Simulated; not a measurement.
MnTlF4, settings compared

The input file (plane waves):

```yaml
crystal:
  lattice:
    - [3.56761435, 0.0, 0.0]
    - [0.0, 3.56761435, 0.0]
    - [0.0, 0.0, 6.29520919]
  atoms:
    - { symbol: Tl, position: [0.0, 0.0, 0.0] }
    - { symbol: Mn, position: [0.5, 0.5, 0.5] }
    - { symbol: F, position: [0.5, 0.0, 0.5] }
    - { symbol: F, position: [0.0, 0.5, 0.5] }
    - { symbol: F, position: [0.5, 0.5, 0.215] }
    - { symbol: F, position: [0.5, 0.5, 0.785] }
  symmetry: { tolerance: 0.0003 }
kpoints:
  mp_grid: { grid: [5, 5, 3], shift: [0, 0, 0] }
magnetization:
  spin_polarized: false
scf:
  occupations: { method: fermi_dirac }
hamiltonian:
  pseudopotentials: { kind: paw }
  xc: pbe
basis:
  ecutwfc: 420
output:
  forces: true
  stress: true
  eigenvalues: true
  write_density: true
  write_potential: true
  elf: true
  volumetric_format: npy
```

Launch command:

```bash
dft run input.yaml --threads 1 --pin off --max-ram 2560MiB --backend cpu --events-out ev --progress --plain --runs-dir out
```

Origin of the cell: a known structure type with other elements, at an estimated volume, so it need not be a known compound.

The smearing width isn't typed, so it takes its default of 0.1 eV.

Output of this run (shortened):

```
Pseudopotentials: kind: paw
Pseudopotential: Tl, paw, valence charge 13, recommended cutoff 420 eV (normal), Tl.paw
Pseudopotential: Mn, paw, valence charge 15, recommended cutoff 420 eV (normal), Mn.paw
Pseudopotential: F, paw, valence charge 7, recommended cutoff 420 eV (normal), F.paw
Functional definition: PBE
  exchange = pbe_x(kappa = kappa, mu = beta*pi^2/3)
  correlation = pbe_c(beta = beta)
Crystal: 6 atoms, lattice volume = 80.125 Å³
Basis set: ecut = 420 eV, 1545 PW (Γ), exchange–correlation on 48×48×90 points (8 copies of the dense FFT grid, shifted against one another)
Bands: 34, of which v1, the nominal top of the filled ones, is band 28 counted from 1 (27 counted from 0)
Symmetry: 16 space group operations
Space group: P4/mmm (ITA 123), of the structure as read, at distance tolerance 1.3e-3 Å
[… 7 lines left out …]
Initial density: superposition of atomic densities (neutral atoms: chi_scale 0, normalization atom), corrected by the library's trained network
Functional: x = pbe(κ = 0.804, μ = 0.219515), c = pbe(β = 0.066725)
SCF iter   1: F=—  HF=-18576.603488 eV  Δρ=6.23e-3  dr2=1.38e-2
SCF iter   2: F=—  HF=-18576.604868 eV  Δρ=6.44e-3  dr2=1.08e-2
SCF iter   3: F=—  HF=-18576.602512 eV  Δρ=2.30e-3  dr2=3.11e-3
SCF iter   4: F=—  HF=-18576.602113 eV  Δρ=1.23e-3  dr2=1.12e-3
SCF iter   5: F=—  HF=-18576.601983 eV  Δρ=6.37e-4  dr2=2.73e-4
SCF iter   6: F=—  HF=-18576.601920 eV  Δρ=8.23e-5  dr2=2.41e-6
SCF iter   7: F=—  HF=-18576.600561 eV  Δρ=3.95e-5  dr2=2.47e-7
SCF iter   8: F=-18576.600561 eV  HF=-18576.600561 eV  Δρ=1.54e-5  dr2=9.46e-8
SCF 1 converged in 8 iterations: F = -18576.600561 eV  dr2 = 9.46e-8
SCF converged after 8 iterations
Free energy (F): -18576.600561 eV
Harris-Foulkes:  -18576.600561 eV  (|F-HF|=3.71e-8)
Internal energy: -18576.438246 eV  (E = F + TS)
E sigma→0 (E₀):  -18576.519403 eV
Entropy (-TS):   -0.162315 eV (-27.053 meV/atom)
Fermi energy:    8.529788 eV
--- Per-component energies (eV) ---
  E_band       = -451.698494
  E_kinetic    = 1467.635368
  E_local      = -6439.359833  (includes V_loc(G=0)·N_el)
  E_nonlocal   = 854.501775
  E_hartree    = 2594.710110
  E_xc         = -664.804242
  E_vxc        = -698.049125  (∫ρ·V_xc dr)
  E_paw        = -12261.347260  (= ΣΔE_a)
  E_vpaw       = -825.872040  (= ΣTr[D̂ρ^β])
  E_aug_tail   = 0.008382  (compensation charges beyond the density's cutoff)
  E_ewald      = -4127.782545
  E_smearing   = -0.162315  (= −TS)
  Σ components = -18576.600561   (vs F -18576.600561, Δ=0.00e0)
--- Forces (eV/Å), atoms counted from 1 ---
  atom   1  Tl    -0.000000     0.000000     0.000000
  atom   2  Mn     0.000000     0.000000     0.000000
  atom   3  F      0.000000    -0.000000     0.000000
  atom   4  F      0.000000    -0.000000     0.000000
  atom   5  F     -0.000000     0.000000    -1.787263
  atom   6  F      0.000000     0.000000     1.787263
  max |Σ_I F_I| component: 2.22e-16 eV/Å
--- Stress (GPa, compression-positive) ---
       17.150882       0.000000       0.000000
        0.000000      17.150882       0.000000
        0.000000       0.000000      17.644953
  P = ⅓ Tr σ = 17.3156 GPa (173.156 kbar)
```

The same input was run again with these changes:

1. `scf.occupations.method` fermi_dirac → methfessel_paxton; `scf.occupations.width` default → 0.001
2. `scf.n_extra_bands` default → 8; `hamiltonian.hubbard` default → { sites: [{ species: Mn, l: d, u_eff: 1.0 }], double_counting: fll }
3. `scf.occupations.method` fermi_dirac → tetrahedron
4. `scf.initial_density.chi_scale` default → 0.1

| run | end | SCF iterations | P (GPa) | max force component (eV/Å) | moment (μB) | ΔE(σ→0) (meV/atom) |
| --- | --- | --- | --- | --- | --- | --- |
| base | converged | 8 | 17.32 | 1.787 | – | 0 |
| 1 | converged | 45 | 17.11 | 1.763 | – | 2.93 |
| 2 | converged | 17 | 17.50 | 1.810 | – | – |
| 3 | converged | 10 | 17.09 | 1.805 | – | 0.71 |
| 4 | converged | 13 | 17.32 | 1.787 | – | 0.00 |

Energies are compared only where functional, datasets, charge and starting cell are the same.

Caveats of the base run: no spin polarisation, so a magnetic state may lie lower; no spin-orbit coupling, though heavy elements are present; the k mesh is coarse if the cell is a metal.

Run 3: forces and stress under tetrahedra may miss the slope of the energy.

The base run took 3 s on 1 thread of Arm Neoverse V1, with other jobs on the host, peak memory 0.34 GiB, from the program's own first density.
